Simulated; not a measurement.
Li₂HClO — field gradients at the nuclei

The cell is a Materials Project structure (computed, not necessarily an observed phase) whose atoms were relaxed with PBE, the cell held.

```yaml
crystal:
  lattice:
    - [9.53079, 0.00000, 0.00000]
    - [0.00000, 5.55775, 0.00000]
    - [0.00000, 0.00000, 5.84402]
  atoms:
    - { symbol: Li, position: [0.88029, 0.00021, 0.56890] }
    - { symbol: Li, position: [0.38029, 0.49979, 0.93110] }
    - { symbol: Li, position: [0.11971, 0.50021, 0.43110] }
    - { symbol: Li, position: [0.61971, 0.99979, 0.06890] }
    - { symbol: Li, position: [0.11971, 0.99979, 0.43110] }
    - { symbol: Li, position: [0.61971, 0.50021, 0.06890] }
    - { symbol: Li, position: [0.88029, 0.49979, 0.56890] }
    - { symbol: Li, position: [0.38029, 0.00021, 0.93110] }
    - { symbol: H, position: [0.55932, 0.25000, 0.73971] }
    - { symbol: H, position: [0.05932, 0.25000, 0.76029] }
    - { symbol: H, position: [0.44068, 0.75000, 0.26029] }
    - { symbol: H, position: [0.94068, 0.75000, 0.23971] }
    - { symbol: Cl, position: [0.69994, 0.25000, 0.38940] }
    - { symbol: Cl, position: [0.19994, 0.25000, 0.11060] }
    - { symbol: Cl, position: [0.30006, 0.75000, 0.61060] }
    - { symbol: Cl, position: [0.80006, 0.75000, 0.88940] }
    - { symbol: O, position: [0.52274, 0.25000, 0.89569] }
    - { symbol: O, position: [0.02274, 0.25000, 0.60431] }
    - { symbol: O, position: [0.47726, 0.75000, 0.10431] }
    - { symbol: O, position: [0.97726, 0.75000, 0.39569] }
```

Atom numbers follow the list; atoms alike are taken as one site, whose name carries the number of the first.

The numbers come from a DFT calculation (r2SCAN, plane waves and PAW, scalar-relativistic, 500 eV cutoff, Γ-centred 3×5×4 k-points, Fermi–Dirac smearing 0.02 eV).

Conventions: |V_zz| ≥ |V_yy| ≥ |V_xx|, η = (V_xx − V_yy)/V_zz, C_Q = eQV_zz/h. Directions are in the Cartesian axes of the cell vectors above, for the atom listed; none is given where the gradient is under 0.02 or η is above 0.95.

```
site  first atom                                         first shell  V_zz (10²¹ V/m²)     η  direction of V_zz (x, y, z)
  Li           1  2 O at 1.95 Å, 2 Cl at 2.45 Å; also 1 Li at 2.42 Å             -0.18  0.91               0.15 0.92 0.36
   H           9                                       1 O at 0.98 Å              4.02  0.00              -0.36 0.00 0.93
  Cl          13                  4 Li at 2.45 Å; also 1 H at 2.45 Å             -2.58  0.57              0.87 0.00 -0.49
   O          17                       1 H at 0.98 Å, 4 Li at 1.95 Å             12.58  0.03              -0.35 0.00 0.94
```

At H V_zz points along its bond to O (within 1°). At O V_zz points along its shortest bond, to H (within 1°).

The largest force is 0.5 eV/Å, so the atoms aren't at the calculated equilibrium and relaxing them would move these values. With these PAW files V_zz is typically within 2 to 3 % of all-electron values, but misses above 10 % occur on Li.

Time and hardware: the run behind this (20 atoms in its input) took 56 s of wall time on one thread of Arm Neoverse V2. The command was `dft run input.yaml --threads 1 --pin off --max-ram 2560MiB --backend cpu --events-out ev --progress --plain --runs-dir out`. The host was shared, and the program was a development build.
